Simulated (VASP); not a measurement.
CrTe2:

```
CELL_PARAMETERS angstrom
0.00000 3.25960 3.25960
3.25960 0.00000 3.25960
3.25960 3.25960 0.00000
ATOMIC_POSITIONS crystal
Cr 0.00000 0.00000 0.00000
Te 0.25000 0.25000 0.25000
Te 0.75000 0.75000 0.75000
```

The cell comes from a database or a generator and needn't be the stable form of this composition.

Base run:

* Program: VASP 6.6.1
* Functional: r2SCAN
* Potentials or basis: VASP PAW PBE potentials, release 64 (Cr_pv, Te)
* Cutoff: 520 eV
* k mesh: 5 × 5 × 5
* Occupations: gaussian, width 0.05 eV
* Spin: collinear spin, ferromagnetic start
* Starting moments: [3.0, 0.0, 0.0] μB
* Hubbard terms: Cr d U = 2 eV

Its results: band gap on the k mesh none (metal or under the smearing width); pressure 13.2 GPa; net moment 2.82 μB per cell; site moments Cr +3.53; Te -0.35 μB.

Problem. The run is repeated on the same cell with these changes: hubbard terms from Cr d U = 2 eV to Cr d U = 8 eV. What comes out?

Solution. Band gap on the k mesh none (metal or under the smearing width); pressure 18.4 GPa; net moment 4.06 μB per cell; site moments Cr +4.33; Te -0.20 μB.

Caveats: the PAW data sets were made with another functional, which shifts forces and pressure a little; a cell with one magnetic atom can't hold antiferromagnetic order, which such compounds often take; the U is typed as a test and isn't derived for this compound.

Cost: of two timed runs behind this (r2SCAN+U single point; inputs of 3 atoms), the shorter took 94 s of wall time and the longer 2 min, on one MPI rank of Intel Xeon Platinum 8488C (Sapphire Rapids). Launch command: `mpirun -np 1 vasp_std > vasp.out`. The hosts were shared, so the times are rough.
